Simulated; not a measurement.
Method: DFT PBE, scalar-relativistic, plane waves, PAW. All cells share a 420 eV cutoff and Γ-centred k meshes spaced at most about 0.3 Å⁻¹ (about 0.25 or finer for metals, 2π included). Collinear spin in cells that started with moments and kept them past the coarse steps, no spin elsewhere.

All energies are static (0 K, no zero-point motion).

Two forms of NaMnAl were relaxed alike.

A. (site moments Mn 3.7; Al -0.1 μB)

```yaml
crystal:
  lattice:
    - [4.81726, 0.00000, 0.00000]
    - [-2.40863, 4.17187, 0.00000]
    - [0.00000, 0.00000, 2.72056]
  atoms:
    - { symbol: Na, position: [0.00000, 0.00000, 0.00000] }
    - { symbol: Mn, position: [0.33333, 0.66667, 0.50000] }
    - { symbol: Al, position: [0.66667, 0.33333, 0.00000] }
```

B. (site moments Mn 3.4 (×2); Al -0.2 (×2) μB)

```yaml
crystal:
  lattice:
    - [4.84136, 0.00000, 0.00000]
    - [-2.42068, 4.19275, 0.00000]
    - [0.00000, 0.00000, 5.35116]
  atoms:
    - { symbol: Na, position: [0.00000, 0.00000, 0.50000] }
    - { symbol: Na, position: [0.00000, 0.00000, 0.00000] }
    - { symbol: Mn, position: [0.66667, 0.33333, 0.75000] }
    - { symbol: Mn, position: [0.33333, 0.66667, 0.25000] }
    - { symbol: Al, position: [0.33333, 0.66667, 0.75000] }
    - { symbol: Al, position: [0.66667, 0.33333, 0.25000] }
```

Question: Which form is favoured at zero pressure, and by what margin per atom?

Answer: B is lower, by 80 meV/atom. A has space group P-6m2 (No. 187), 18.2 Å³/atom and no gap on its mesh; B has space group P6_3/mmc (No. 194), 18.1 Å³/atom and no gap. Counting all near atoms (those within 1.25 times the shortest distance at each site; a plus sign parts nearer from farther groups), A has Na 5+6, Mn 2+12, Al 5+6 and B has Na 2+12, Mn 5+6, Al 5+6. Even the lower one lies +0.37 eV/atom against the reference forms of the elements (uncorrected), so neither is stable at this level. Both come from invented guesses.

The magnetic state reached may not be the lowest. Cells relaxed within their symmetry can be saddle points. Some types were kept out of the candidates beforehand, so the set may lack a known form.

Of two of the runs behind this (PBE cell relaxation; inputs of 3 to 6 atoms), the shorter took 3.7 min of wall time and the longer 4.6 min, on one thread of Arm Neoverse V1. Launch command: `dft run input.yaml --threads 1 --pin off --max-ram 2560MiB --backend cpu --events-out ev --progress --plain --runs-dir out`. The hosts were shared with other jobs. The program was a development build.
